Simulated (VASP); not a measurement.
Here is a VASP 6.6.1 calculation.

The input INCAR:

```
SYSTEM = ZnSe
  PREC = Accurate
  ENCUT = 520
  EDIFF = 1E-6
  ISMEAR = -1
  SIGMA = 0.02
  LREAL = .FALSE.
  LASPH = .TRUE.
  NELM = 80
  ALGO = Normal
  ISIF = 2
  LWAVE = .FALSE.
  LCHARG = .TRUE.
  GGA = PE
  LELF = .TRUE.
  LVHAR = .TRUE.
  NBANDS = 16
```

Contents of KPOINTS:

```
regular mesh
0
G
  8 8 8
  0 0 0
```

Contents of POSCAR:

```
ZnSe
1.0
   -0.0853502765      2.7470704040      2.7470704040
    2.7470704040     -0.0853502765      2.7470704040
    2.7470704040      2.7470704040     -0.0853502765
Zn Se
1 1
Direct
   -0.0032026823     -0.0032026823     -0.0032026823
    0.2532026823      0.2532026823      0.2532026823
```

Potentials or basis: VASP PAW PBE potentials, release 64 (Zn, Se).

Command:

```sh
$ cat potpaw_PBE.64/Zn/POTCAR potpaw_PBE.64/Se/POTCAR > POTCAR
$ mpirun -np 1 vasp_std > vasp.out
```

Problem. Estimate the pressure.

Solution. 5.8 GPa.

Problem. Estimate the largest force.

Solution. 0.014 eV/Å.

Problem. Predict the band gap on the k mesh.

Solution. 1.28 eV, direct.

Forces on the atoms (eV/Å):
```
Zn  -0.008 -0.008 -0.008
Se   0.008  0.008  0.008
```

Cost: the PBE single point behind this (2 atoms in its input) took 45 s of wall time on one MPI rank of Intel Xeon Platinum 8375C (Ice Lake). The host was shared, so the time is rough.
